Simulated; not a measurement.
These are results of DFT PBE, scalar-relativistic, plane waves, PAW, not measurements. Settings: cutoff 420 eV, Γ-centred meshes spaced at most about 0.3 Å⁻¹, and about 0.25 Å⁻¹ or finer for metals (2π included), Gaussian smearing. Spin is collinear in cells that carry moments; the others ran without spin or lost their moments.

These are static total energies at zero pressure.

Compare these two cells of Ti3BiO3, each relaxed at this level.

A. (parallel moments up to 0.4 μB)

```
Ti Bi O
1.0
     3.95809    0.00000    0.00000
     0.00000    3.95809    0.00000
     0.00000    0.00000    6.33249
Ti Bi O
3 1 3
Cartesian
  0.0000 0.0000 3.1662
  1.9790 0.0000 0.0000
  0.0000 1.9790 0.0000
  1.9790 1.9790 3.1662
  0.0000 0.0000 1.1424
  0.0000 0.0000 5.1901
  1.9790 1.9790 0.0000
```

B. (no moments)

```
Ti Bi O
1.0
     7.26051    0.00000    0.00000
    -3.63026    6.28779    0.00000
     0.00000    0.00000    2.84823
Ti Bi O
3 1 3
Cartesian
  1.3020 4.9435 1.4241
  -1.3020 4.9435 1.4241
  0.0000 2.6885 1.4241
  0.0000 0.0000 0.0000
  0.0000 5.7066 0.0000
  -1.3118 3.4345 0.0000
  1.3118 3.4345 0.0000
```

Question: Which is lower in energy, and by how much?

Answer: B is lower, by 124 meV/atom. A has space group P4/mmm (No. 123), 14.2 Å³/atom and no gap on its mesh; B has space group P-6m2 (No. 187), 18.6 Å³/atom and no gap. Counting O atoms around Bi and Ti (those within 1.25 times the shortest such distance or 1.15 times the sum of covalent radii; a plus sign parts nearer from farther groups; the shortest distance is added where it is long for a bond; a slash parts the counts of unlike sites), A has Ti 2/2+4, Bi 2+8 from 3.2 Å and B has Ti 4, Bi 6 from 3.7 Å. Their magnetic states differ too. The lower one is the more open, so pressure narrows the difference. In A, Ti on a site of symmetry 4/mmm is surrounded by 2 O at 2.02 Å and 4 Bi at 2.80 Å; Bi has 4 Ti at 2.80 Å and 2 O at 3.17 Å; O on a site of symmetry 4mm is surrounded by 1 Ti at 2.02 Å, 1 O at 2.28 Å and 4 Ti at 2.29 Å; 2 more sites not described. In B, around Ti lie 4 O at 2.07 Å, 2 Ti at 2.60 Å, 2 Ti at 2.85 Å and 2 Bi at 3.04 Å; Bi is surrounded by 2 Bi at 2.85 Å, 6 Ti at 3.04 Å and 6 O at 3.68 Å; O is surrounded by 4 Ti at 2.07 Å, 2 O at 2.62 Å, 2 O at 2.85 Å, 2 Ti at 3.34 Å and 2 Bi at 3.68 Å. Both come from invented guesses.

These runs have no spin–orbit coupling, which can matter for Bi. In P-6m2 an odd number of electrons in the primitive cell allows no gap without spin; a larger cell or a magnetic state could open one. A magnetic state wasn't ruled out in cells without spin, among them P-6m2. The magnetic state reached may not be the lowest. Cells relaxed within their symmetry can be saddle points. Some candidate types were left out of the draw beforehand, so a known form may be missing.
